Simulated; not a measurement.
A generator proposed this cell of Al₅Co₃Ru₂.

Space group P4/mmm (No. 123). a = 3.009 Å, b = 3.009 Å, c = 15.045 Å, α = 90.00°, β = 90.00°, γ = 90.00°
```tsv
atom	site	symmetry	x	y	z
Al	2g	4mm	0.0000	0.0000	0.6000
Al	2g	4mm	0.0000	0.0000	0.8000
Al	1a	4/mmm	0.0000	0.0000	0.0000
Co	2h	4mm	0.5000	0.5000	0.9000
Co	1d	4/mmm	0.5000	0.5000	0.5000
Ru	2h	4mm	0.5000	0.5000	0.7000
```

Computed with an electronic-structure code, DFT PBE, scalar-relativistic, plane waves, PAW. Plane waves to 420 eV, a k mesh through Γ of 6×6×1 on the computed 10-atom cell and Gaussian smearing (0.10 eV); collinear spin from starting moments 0.0 0.0 0.0 0.0 0.0 3.0 3.0 3.0 0.0 0.0 μB.

Formation energies are uncorrected and refer to the elements' standard structures at the same level.

Question: How far from equilibrium is it?

Answer: The pressure is -12.9 GPa (the mean over three directions, positive in compression), the largest force is 0.36 eV/Å, and the energy is −0.53 eV/atom against the elements. The shortest distance is 2.61 Å.

Question: How much does it gain on relaxing, and where does it end?

Answer: Relaxing gains under 0.1 eV/atom (the start's value is from the coarse mesh, so the gain is rough) in 14 ionic steps and ends at −0.60 eV/atom on the finer mesh. The symmetry stays P4/mmm (No. 123). The volume per atom shrinks by 8.6 %, from 13.6 to 12.5 Å³. The shortest distance goes from 2.61 Å (Al–Co and Al–Ru) to 2.49 Å (Al–Co). Conventional cell: a = 2.924 Å, c = 14.571 Å. Al on a site of symmetry 4mm is surrounded by 4 Co at 2.51 Å, 4 Ru at 2.57 Å and 6 Al at 2.84–3.03 Å; Co on a site of symmetry 4mm has 8 Al at 2.49–2.52 Å, 5 Co at 2.78–2.92 Å and 1 Ru at 2.95 Å; Ru is surrounded by 8 Al at 2.56–2.57 Å, 4 Ru at 2.92 Å and 2 Co at 2.94–2.95 Å; 3 more sites not described.

The last run used a 12×12×4 mesh (in the run's order of axes) for its 10-atom cell and Gaussian smearing of 0.10 eV. Trial moments died out on the coarse mesh, so the last step has no spin; another magnetic start might hold. The relaxation can't lower the symmetry of the start. A later test with randomly moved atoms came back to the same energy, though modes that don't fit the test's cell weren't probed.

Wall times with 10 atoms in the input, where recorded: PBE single point, 27 s; PBE cell relaxation (3 runs), 94 s to 1.9 min each. They ran on 4 threads of Intel Xeon at 2.5 GHz (Skylake/Cascade Lake). Launch command: `dft run input.yaml --threads 4 --pin off --max-ram 8192MiB --backend cpu --events-out ev --progress --plain --runs-dir out`. The times give a sense of scale, and aren't a controlled comparison. The hosts were shared, and the program was a development build.
